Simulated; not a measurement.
Structure: WGe2N4 (MoSi2N4-type monolayer), at its r2SCAN minimum. The sheet's in-plane cell has a = 2.998 Å, b = 2.998 Å (γ = 120.0°), and its outermost atoms lie 7.33 Å apart along the normal. W is surrounded by 6 N at 2.12 Å and 6 W at 3.00 Å; N is surrounded by 1 Ge at 1.86 Å and 3 W at 2.12 Å; Ge is surrounded by 4 N at 1.83–1.86 Å; N is surrounded by 3 Ge at 1.83 Å.

```
CELL_PARAMETERS angstrom
2.99804 0.00000 0.00000
-1.49902 2.59638 0.00000
0.00000 0.00000 38.60810
ATOMIC_POSITIONS crystal
W 0.00000 0.00000 0.33672
N 0.33333 0.66667 0.36824
N 0.33333 0.66667 0.30519
Ge 0.33333 0.66667 0.41629
Ge 0.33333 0.66667 0.25714
N 0.66667 0.33333 0.43162
N 0.66667 0.33333 0.24182
```
The sheet repeats along a and b alone.

The questions ask for values computed with a plane-wave code on this geometry. Non-magnetic throughout. Whether this structure exists isn't addressed.

(1) What gap does r2SCAN give, and where are the band edges?

(2) What does PBE+SOC give for the gap (12×12×1 mesh)?

(3) Estimate the gap with HSE06 on 6×6×1.

(4) What does PBE0 give for the gap (6×6×1 mesh)?

(5) What do these levels agree on?

## Answers

(1) r2SCAN gives an indirect gap of 1.39 eV, from Γ–M (0.12 of the way from Γ) to K; the least direct gap is 2.04 eV at K.

(2) With PBE+SOC the valence top lies at Γ–M (0.12 of the way from Γ) and the conduction bottom at K, 1.32 eV higher; the smallest vertical gap, at K, is 1.69 eV. The gap differs by -0.07 eV from r2SCAN's.

(3) With HSE06 the valence top lies at Γ and the conduction bottom at K, 1.73 eV higher; the smallest vertical gap, at K, is 2.40 eV. The gap differs by +0.34 eV from r2SCAN's.

(4) With PBE0 the valence top lies at Γ and the conduction bottom at K, 2.38 eV higher; the smallest vertical gap, at K, is 3.06 eV. The gap differs by +0.99 eV from r2SCAN's.

(5) Among these functionals the gap stays indirect.

Only the levels marked +SOC include spin-orbit coupling.

Where an edge lies off the special points, it is a point of the mesh or the k point where a search put PBE's edge or least direct gap, reused for the other functionals, whose own edges may lie a little apart.

The meshes of the hybrids are coarse, so their gaps aren't converged to the digits shown.

PBE's own run along the path (1.34 eV) came before the search for the edges and missed one, so it isn't listed.

Timing: 7 timed runs behind this (inputs of 7 atoms) took 12 s to 2.1 min of wall time each (median 63 s), on 4 threads of Arm Neoverse V2. For example: PBE band structure, 12 s; r2SCAN single point, 19 s; PBE relaxation, 48 s; r2SCAN relaxation, 63 s; PBE0 single point, 2 min; HSE06 single point, 2.1 min. Launch command: `dft run input.yaml --threads 4 --pin off --max-ram 5529MiB --backend cpu --events-out ev --progress --plain --runs-dir out`. Each time covers all that its run computed. The hosts were shared with other jobs. The program was a development build.
